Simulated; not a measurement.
# ThGe2: the cost of one run

Computed with an electronic-structure code (DFT PBE, scalar-relativistic, plane waves, PAW, unless a step's input says otherwise).

## (1) The system as given

The structure is hexagonal, space group P6/mmm (No. 191). The conventional cell has a = 4.450 Å, b = 4.450 Å, c = 4.032 Å, α = 90.00°, β = 90.00°, γ = 120.00°. Around Th (site symmetry 6/mmm) lie 12 Ge at 3.27 Å. Ge (site symmetry -6m2) is surrounded by 3 Ge at 2.57 Å.

As a file:

```xyz
3
Lattice="4.4498 0.0000 0.0000 -2.2249 3.8536 0.0000 0.0000 0.0000 4.0321" Properties=species:S:1:pos:R:3 pbc="T T T"
Th    0.0000    0.0000    0.0000
Ge    0.0000    2.5691    2.0160
Ge    2.2249    1.2845    2.0160
```

An earlier run at PBE left this cell at 23.047 Å³/atom and 0.00 GPa (10×10×8 mesh).

The changes: atom 1 (Th) moved 0.02 Å along y; atom 1 (Th) moved 0.2 Å along x; strain e4 = +0.03, atoms carried along; strain e4 = -0.02, atoms carried along; all atoms moved at random (σ = 0.03 Å), cell strained at random (1 %); all atoms moved at random (σ = 0.06 Å), cell strained at random (1 %).

## (2) Atom 1 (Th) moved 0.02 Å along y

Input file input.yaml:

```yaml
crystal:
  lattice:
    - [4.449778006, 0.0, 0.0]
    - [-2.224889003, 3.8536207944, 0.0]
    - [0.0, 0.0, 4.0320893037]
  atoms:
    - { symbol: Th, position: [0.0025949621, 0.0051899242, 0.0] }
    - { symbol: Ge, position: [0.3333333333, 0.6666666667, 0.5] }
    - { symbol: Ge, position: [0.6666666667, 0.3333333333, 0.5] }
basis:
  ecutwfc: 420
  ecutrho_ratio: 4
kpoints:
  mp_grid: { grid: [10, 10, 8] }
hamiltonian:
  xc: pbe
scf:
  occupations: { method: gaussian, width: 0.05 }
output:
  forces: true
  stress: true
  eigenvalues: true
  write_density: true
  write_potential: true
  elf: true
  volumetric_format: npy
```

Command:

```
$ dft run input.yaml --threads 2 --pin off --max-ram 3072MiB --backend cpu --events-out ev --progress --plain --runs-dir out
```

**Question.** How long does this run take on 2 threads of Intel Xeon Platinum 8259CL at 2.50GHz (Skylake/Cascade Lake), shared host, and how much memory does it need?

About 22 s, with a peak of 0.54 GiB.
